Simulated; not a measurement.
Method: DFT PBE, scalar-relativistic, plane waves, PAW. Several structures of In2Sb3O from a search were relaxed, and the powder pattern of one of them was computed from 10° to 70° in 2θ (λ = 1.5406 Å).

Cu Kα1 powder pattern (kinematic, no thermal factors).
2θ (°) (relative intensity): 16.53 (2), 24.34 (8), 24.91 (5), 25.74 (75), 29.57 (75), 33.42 (3), 35.10 (100), 41.78 (7), 42.13 (7), 42.83 (63), 43.70 (1), 46.21 (1), 49.25 (15), 49.87 (1), 50.18 (5), 50.64 (11), 51.10 (6), 52.91 (14), 55.39 (4), 56.53 (25), 57.38 (10), 61.37 (2), 61.64 (13), 66.13 (2), 67.29 (6), 68.44 (9), 68.82 (15)

Question: Which structure gives it?
A.

Space group P-3m1 (No. 164). a = 4.381 Å, b = 4.381 Å, c = 11.186 Å, α = 90.00°, β = 90.00°, γ = 120.00°
```json
{"atom": "In", "site": "2c", "symmetry": "3m.", "x": "0.0000", "y": "0.0000", "z": "0.1783"}
{"atom": "Sb", "site": "2d", "symmetry": "3m.", "x": "0.6667", "y": "0.3333", "z": "0.6686"}
{"atom": "Sb", "site": "1b", "symmetry": "-3m.", "x": "0.0000", "y": "0.0000", "z": "0.5000"}
{"atom": "O", "site": "1a", "symmetry": "-3m.", "x": "0.0000", "y": "0.0000", "z": "0.0000"}
```

B.

Space group Cm (No. 8). a = 10.743 Å, b = 4.796 Å, c = 7.573 Å, α = 90.00°, β = 129.21°, γ = 90.00°
| atom | site | symmetry | x | y | z |
| --- | --- | --- | --- | --- | --- |
| In | 2a | m | 0.9402 | 0.5000 | 0.1646 |
| In | 2a | m | 0.1121 | 0.5000 | 0.8622 |
| Sb | 2a | m | 0.0322 | 0.0000 | 0.5105 |
| Sb | 2a | m | 0.7283 | 0.5000 | 0.3110 |
| Sb | 2a | m | 0.4100 | 0.5000 | 0.8653 |
| O | 2a | m | 0.7773 | 0.0000 | 0.2864 |

C.

Space group P3m1 (No. 156). a = 4.219 Å, b = 4.219 Å, c = 10.715 Å, α = 90.00°, β = 90.00°, γ = 120.00°
```tsv
atom	site	symmetry	x	y	z
In	1b	3m.	0.3333	0.6667	0.6254
In	1b	3m.	0.3333	0.6667	0.2665
Sb	1c	3m.	0.6667	0.3333	0.4191
Sb	1c	3m.	0.6667	0.3333	0.0674
Sb	1a	3m.	0.0000	0.0000	0.9053
O	1a	3m.	0.0000	0.0000	0.7164
```

Answer: C. Its strongest line, at 2θ = 35.10°, has d = λ/(2 sin θ) = 2.554 Å and is the (1 0 3) reflection of the conventional P3m1 cell with a = 4.219 Å, c = 10.715 Å. The others have their strongest lines at 32.8° (Cm); 33.7° (P-3m1). In energy it lies 6 meV/atom above the lowest of those shown.

These are computed cells and needn't be stable.

Cost: 3 of the runs behind this (PBE cell relaxation; inputs of 6 atoms) took 3.5 to 12 min of wall time each, on one thread of Arm Neoverse V1. Launch command: `dft run input.yaml --threads 1 --pin off --max-ram 2560MiB --backend cpu --events-out ev --progress --plain --runs-dir out`. The hosts were shared, and the program was a development build.
